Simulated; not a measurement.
Relaxed sheet of SnSe₂ (a trial structure of the 1T type):

```yaml
crystal:
  lattice:
    - [3.82473, 0.00000, 0.00000]
    - [-1.91237, 3.31232, 0.00000]
    - [0.00000, 0.00000, 32.00000]
  periodic: [true, true, false]
  atoms:
    - { symbol: Sn, position: [0.00000, 0.00000, 0.50000] }
    - { symbol: Se, position: [0.33333, 0.66667, 0.55002] }
    - { symbol: Se, position: [0.66667, 0.33333, 0.44998] }
```

These are results of DFT PBE+D3(BJ), scalar-relativistic, plane waves, PAW, not measurements. Settings: cutoff 420 eV, Γ-centred mesh 9×9×1 on the computed 3-atom cell, Gaussian smearing of 0.02 eV; no spin polarisation. No periodic images along c.

Atoms relax at each strain; stress is positive in compression. Unstrained: gap 0.82 eV, thickness 3.201 Å.

Q: How does it respond to biaxial strain of -4, -2, +2, +4, +7 %?

A:
```json
{"strain (%)": "-4", "ΔE (meV/cell)": "110.3", "σxx (N/m)": "3.84", "σyy (N/m)": "3.84", "gap": "0.56 eV", "thickness (Å)": "3.297"}
{"strain (%)": "-2", "ΔE (meV/cell)": "26.0", "σxx (N/m)": "1.73", "σyy (N/m)": "1.73", "gap": "0.67 eV", "thickness (Å)": "3.249"}
{"strain (%)": "+2", "ΔE (meV/cell)": "23.8", "σxx (N/m)": "-1.43", "σyy (N/m)": "-1.43", "gap": "0.84 eV", "thickness (Å)": "3.151"}
{"strain (%)": "+4", "ΔE (meV/cell)": "89.8", "σxx (N/m)": "-2.58", "σyy (N/m)": "-2.58", "gap": "0.91 eV", "thickness (Å)": "3.101"}
{"strain (%)": "+7", "ΔE (meV/cell)": "253.3", "σxx (N/m)": "-3.86", "σyy (N/m)": "-3.86", "gap": "0.91 eV", "thickness (Å)": "3.019"}
```

An odd mesh misses points on the zone edge, so a gap read on it can be too wide. Gaps are read on the k points sampled, so a band crossing between them can be missed.

Wall time of the runs with 3 atoms in the input, where recorded: PBE+D3(BJ) cell relaxation, 35 s on 2 threads of Arm Neoverse V2; PBE+D3(BJ) relaxation (5 runs), 44 to 87 s each on one thread (processor not recorded). The times give a sense of scale, and aren't a controlled comparison. Some hosts were shared with other jobs. The program was a development build.
